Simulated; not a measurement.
**Two states of FeO**

```yaml
crystal:
  lattice:
    - [4.34689, 2.17344, 2.17344]
    - [2.17344, 4.34689, 2.17344]
    - [2.17344, 2.17344, 4.34689]
  atoms:
    - { symbol: Fe, position: [0.00000, 0.00000, 0.00000] }
    - { symbol: Fe, position: [0.50000, 0.50000, 0.50000] }
    - { symbol: O, position: [0.25000, 0.25000, 0.25000] }
    - { symbol: O, position: [0.75000, 0.75000, 0.75000] }
```

Single point with PBEsol, with U_eff = 6.85 eV on Fe d (all-electron-ortho-atomic projectors). Cutoff 420 eV, PAW datasets, 7×7×7 (shifted by 0.5, 0.5, 0.5 steps) k mesh, gaussian filling (width 0.0129 eV).

State A: Fe1 up, Fe2 up (collinear spin). State B: Fe1 up, Fe2 down (collinear spin).

**Question.** Compare the two self-consistent states.

**Answer.** State B is lower by 13.4 meV an atom at zero smearing.

```tsv
state	free energy (meV/atom)	largest moment in a small sphere (μB)	net moment (μB/cell)	gap on mesh (eV)	pressure (GPa)	largest force (eV/Å)
A	13.4	3.53	8.00	1.23	3.7	0.29
B	0.0	3.49	0.00	2.39	2.5	0.25
```

Origin: a known structure type with other elements, at an estimated volume, so it need not be a known compound. Caveats: gaps of Fe, Co and Ni magnets come out low on these datasets; the state breaks the symmetry of the cell; an odd or shifted mesh can miss the band edges, so this level's true gap may be smaller.

Of two timed runs behind this (inputs of 4 atoms), the shorter needed 89 s of wall time and the longer 1.7 min, on one thread (processor not recorded). The program was a development build.
